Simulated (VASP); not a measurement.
## A VASP 6.6.1 single-point calculation on BaF2

INCAR

```
NBANDS = 19
EDIFF = 1E-7
LREAL = .FALSE.
PREC = Accurate
LASPH = .TRUE.
ISPIN = 2
MAGMOM = -0.5 0.5 0.5
ENCUT = 520
NELM = 85
SIGMA = 0.02
ISIF = 2
LCHARG = .FALSE.
LWAVE = .FALSE.
ISYM = 1
GGA = PE
IBRION = -1
NSW = 0
ISMEAR = -1
```

KPOINTS

```
KPOINTS created by Atomic Simulation Environment
0
Gamma
8 8 8
0 0 0
```

POSCAR

```
Ba F
 1.0000000000000000
     0.0000000000000000    3.0971637719783525    3.0971637719783525
     3.0971637719783525    0.0000000000000000    3.0971637719783525
     3.0971637719783525    3.0971637719783525    0.0000000000000000
 Ba  F
   1   2
Cartesian
  0.0000000000000000 -0.0000000000000000 -0.0000000000000000
  1.5485818859891760  1.5485818859891760  1.5485818859891760
  4.6457456579675283  4.6457456579675283  4.6457456579675283
```

The recommended PBE PAW datasets give the neutral cell 24 valence electrons.

Command

```
mpirun -np 1 vasp_std
```

OSZICAR

```
N       E                     dE             d eps       ncg     rms          rms(c)
DAV:   1     0.146697549998E+03    0.14670E+03   -0.12765E+04  2204   0.115E+03
DAV:   2    -0.112225596202E+02   -0.15792E+03   -0.15337E+03  2697   0.262E+02
DAV:   3    -0.185514590293E+02   -0.73289E+01   -0.72994E+01  2816   0.573E+01
DAV:   4    -0.186601911221E+02   -0.10873E+00   -0.10861E+00  2609   0.667E+00
DAV:   5    -0.186630045378E+02   -0.28134E-02   -0.28133E-02  2664   0.857E-01    0.991E+00
DAV:   6    -0.170659844404E+02    0.15970E+01   -0.75853E+00  2312   0.214E+01    0.439E+00
DAV:   7    -0.170781326076E+02   -0.12148E-01   -0.35286E-01  2408   0.422E+00    0.228E+00
DAV:   8    -0.170881140450E+02   -0.99814E-02   -0.62677E-02  2318   0.243E+00    0.827E-01
DAV:   9    -0.171009580980E+02   -0.12844E-01   -0.11607E-02  2400   0.805E-01    0.237E-01
DAV:  10    -0.171037757165E+02   -0.28176E-02   -0.18850E-03  2395   0.294E-01    0.129E-01
DAV:  11    -0.171058015612E+02   -0.20258E-02   -0.12445E-03  2321   0.217E-01    0.462E-02
DAV:  12    -0.171059587214E+02   -0.15716E-03   -0.15657E-04  2619   0.812E-02    0.131E-02
DAV:  13    -0.171059706908E+02   -0.11969E-04   -0.13689E-05  2411   0.273E-02    0.762E-03
DAV:  14    -0.171059757866E+02   -0.50957E-05   -0.64150E-06  2409   0.184E-02    0.274E-03
DAV:  15    -0.171059757451E+02    0.41493E-07   -0.35289E-07  2609   0.485E-03
   1 F= -.17105976E+02 E0= -.17105976E+02  d E =-.110334E-10  mag=    -0.0000
```

It converged. Results: pressure 2.5 GPa; magnetic moment of the cell 0.00 μB.

On sound settings PBE gives a gap of 6.77 eV on its mesh and a pressure of 2.5 GPa for the intended cell.

The run took about 64 s on one core of a shared host (Intel Xeon Platinum 8488C) and held 0.25 GiB at most.
